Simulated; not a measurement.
NaScO2 as one 4-atom ordering (R-3m) on the rocksalt lattice, relaxed with r2SCAN, was run in a plane-wave code under altered settings. All numbers are computed, without spin polarisation but where a row says otherwise.

```
CELL_PARAMETERS angstrom
1.57818 0.91116 5.39573
-1.57818 0.91116 5.39573
0.00000 -1.82232 5.39573
ATOMIC_POSITIONS crystal
Na 0.00000 0.00000 0.00000
Sc 0.50000 0.50000 0.50000
O 0.23485 0.23485 0.23485
O 0.76515 0.76515 0.76515
```

The base run's other keys:
```yaml
kpoints:
  mp_grid: { grid: [4, 4, 4] }
hamiltonian:
  xc: hse06
scf:
  occupations: { method: fixed }
  n_extra_bands: 5
```

It takes 13 iterations with 907 plane waves at 420 eV and 13 k points, and leaves a mean stress of -0.19 GPa. The gap over this mesh is 5.827 eV.

Outcomes, with energy and stress as changes against the base:

| setting | outcome | ΔF (meV/atom) | Δ mean stress (GPa) | gap on the mesh (eV) | iterations |
| --- | --- | --- | --- | --- | --- |
| hamiltonian.xc: lc_wpbe | converged | – | -0.4 | 11.384 | 17 |
| PBE hybrid, exx coeff 0.4, omega 0.1 1/Å | converged | – | -2.1 | 7.562 | 20 |
| basis.xc_grid: 1 | converged | 0.0 | 0.0 | 5.827 | 13 |

A dash marks a value that wasn't obtained or can't be compared. Stress is positive in compression.

- hamiltonian.xc: lc_wpbe. The mean stress moves by -0.4 GPa and the gap on the mesh by +5.557 eV (to 11.384). It's another functional on the same cell, so totals aren't comparable.
- PBE hybrid, exx coeff 0.4, omega 0.1 1/Å. That is 40 % exact exchange, screened with ω = 0.1 1/Å, against HSE06's 25 % screened at 0.208 1/Å. The mean stress moves by -2.1 GPa and the gap on the mesh by +1.735 eV (to 7.562). Totals of different functionals aren't comparable. The program warns that on this mesh the truncation of the exchange isn't bounded, so part of the change can be an error of the mesh.

Within 1 meV an atom, 0.1 GPa and 0.005 eV of the base stay: basis.xc_grid: 1.

The stress of a hybrid is loosely converged in these runs.

The meshes of the hybrids are coarse, so their gaps aren't converged to the digits shown.

Cost: 4 timed runs behind this (inputs of 4 atoms) needed 7.2 to 9.4 s of wall time each, on 4 threads (processor not recorded). Of these: HSE06 single point, 7.2 s. Launch command: `dft run input.yaml --threads 4 --pin off --max-ram 3686MiB --backend cpu --events-out ev --progress --plain --runs-dir out`. The program was a development build.
